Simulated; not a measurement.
The calculation used an electronic-structure code, DFT PBE, scalar-relativistic, plane waves, PAW. All cells share a 420 eV cutoff and Γ-centred k meshes spaced about 0.3 Å⁻¹ or finer (0.25 for metals, 2π included). No spin polarisation in the final relaxations.

All energies are static (0 K, no zero-point motion). All come from trial cells, and lower structures may exist.

Problem. These unrelaxed guesses for Ta2SiO3 are each relaxed within their symmetry. Order them by the energy at which they end, lowest first.
A.

```xyz
6
Lattice="3.1000 0.0000 0.0000 0.0000 3.4100 3.4100 0.0000 -3.4100 3.4100" Properties=species:S:1:pos:R:3 pbc="T T T"
Ta    1.5500    0.0000    3.4100
Ta    0.0000    0.0000    0.0000
Si    0.0000    0.0000    4.6376
O     1.5500    2.0801    3.4100
O     1.5500   -2.0801    3.4100
O     0.0000    0.0000    2.0460
```

B.

```xyz
6
Lattice="4.6214 -1.9570 0.0000 4.6214 1.9570 0.0000 -4.1301 0.0000 4.6483" Properties=species:S:1:pos:R:3 pbc="T T T"
Ta    3.7986    0.0000    1.3525
Ta    1.2965    0.0000    3.2767
Si   -1.4066    0.0000    3.3461
O     6.6110    0.0000    1.4812
O     3.9662    0.0000    4.0404
O     1.0725    0.0000    0.4480
```

C.

```xyz
12
Lattice="5.1900 0.0000 0.0000 0.0000 5.2500 0.0000 -0.8570 0.0000 5.2911" Properties=species:S:1:pos:R:3 pbc="T T T"
Ta    1.2508    0.2074    1.1021
Ta    3.5107    2.8324    1.5434
Ta    3.0822    5.0426    4.1889
Ta    0.8223    2.4176    3.7477
Si    1.9228    3.9737    2.5355
Si    2.4103    1.2763    2.7556
O     0.0679    1.7414    1.8238
O     4.6936    4.3664    0.8217
O     2.8388    1.3487    0.1101
O     4.2651    3.5086    3.4672
O    -0.3606    0.8836    4.4694
O     1.4943    3.9013    5.1810
```

Solution. C (ends in P-1, 0 meV/atom), B (ends in Imm2, 76 meV/atom), A (ends in Amm2, 188 meV/atom).

Spin–orbit coupling, which can matter for Ta, is left out. With atoms moved at random, P-1 and Imm2 came back. Without a clear test, and held by symmetry: Amm2.

Some candidate types were left out of the draw beforehand, so a known form may be missing.

Timing: 6 of the runs behind this (inputs of 6 to 12 atoms; 2 unconverged or failed) lasted 27 s to 5.8 min of wall time each (median 79 s), on one thread of Intel Xeon Platinum 8488C (Sapphire Rapids). Launch command: `dft run input.yaml --threads 1 --pin off --max-ram 2560MiB --backend cpu --events-out ev --progress --plain --runs-dir out`. The hosts were shared with other jobs. The program was a development build.
